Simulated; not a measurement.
All numbers below come from an electronic-structure code, DFT PBE, scalar-relativistic, plane waves, PAW. All cells share a 420 eV cutoff and Γ-centred k meshes spaced about 0.3 Å⁻¹ or finer (0.25 for metals, 2π included). Collinear spin where magnetic atoms keep a moment. Cell and atoms relax within the symmetry of the start, first on a coarse mesh.

One candidate of a structure search for CrCl4 was a random cell (P-62m), with a guessed size and parallel starting moments:

Space group P-62m (No. 189). a = 6.018 Å, b = 6.018 Å, c = 4.083 Å, α = 90.00°, β = 90.00°, γ = 120.00°
```tsv
atom	site	symmetry	x	y	z
Cr	1a	-62m	0.0000	0.0000	0.0000
Cl	3f	m2m	0.4572	0.0000	0.0000
Cl	1b	-62m	0.0000	0.0000	0.5000
```

Task: Where does the relaxation end?

Result: It goes from P-62m at 25.6 Å³/atom to P-62m at 39.8 Å³/atom, with ferromagnetic moments up to 1.7 μB. Conventional cell: a = 6.943 Å, c = 4.765 Å. Around Cr lie 3 Cl at 2.13 Å and 2 Cl at 2.38 Å; Cl on a site of symmetry m2m has 1 Cr at 2.13 Å; Cl on a site of symmetry -62m has 2 Cr at 2.38 Å.

```cif
data_structure
_symmetry_space_group_name_H-M 'P-62m'
_symmetry_Int_Tables_number 189
_cell_length_a 6.9434
_cell_length_b 6.9434
_cell_length_c 4.7650
_cell_angle_alpha 90.000
_cell_angle_beta 90.000
_cell_angle_gamma 120.000
_cell_volume 198.95
loop_
_atom_site_label
_atom_site_type_symbol
_atom_site_symmetry_multiplicity
_atom_site_Wyckoff_symbol
_atom_site_fract_x
_atom_site_fract_y
_atom_site_fract_z
_atom_site_occupancy
Cr1 Cr 1 a 0.00000 0.00000 0.00000 1
Cl1 Cl 3 f 0.30664 0.00000 0.00000 1
Cl2 Cl 1 b 0.00000 0.00000 0.50000 1
```

Task: How far does this end lie above the lowest CrCl4 cell of the search, and what is that cell?

Result: It lies 116 meV/atom above the lowest cell, which is no proven ground state. Space group P-43m (No. 215), cubic, a = 6.034 Å. Cr has 4 Cl at 2.11 Å; Cl is surrounded by 1 Cr at 2.11 Å. Counting Cl atoms around Cr (those within 1.25 times the shortest such distance or 1.15 times the sum of covalent radii, 1.27 where that leaves under three; a plus sign parts nearer from farther groups), the guess's end has Cr 3+2 and the lowest cell has Cr 4. The lowest cell has 43.9 Å³/atom and a gap of 1.14 eV on its mesh, against a gap of 0.49 eV for the guess's end.

Weakly bound directions are ill-defined at this level, which has no dispersion term (P-62m, P-43m), and this can change margins and order among such cells. Kohn–Sham gaps at this level usually fall short of measured ones. No Hubbard U is applied to the 3d shell of Cr. The magnetic state reached may not be the lowest. The guess's end is held by its symmetry and can be a saddle point. Some candidate types were left out of the draw beforehand, so a known form may be missing.

Time and hardware: 3 of the runs behind this (PBE cell relaxation; inputs of 5 atoms) needed 62 to 90 s of wall time each, on one thread of Arm Neoverse V2. Launch command: `dft run input.yaml --threads 1 --pin off --max-ram 2560MiB --backend cpu --events-out ev --progress --plain --runs-dir out`. The hosts were shared, so the times are rough. The program was a development build.
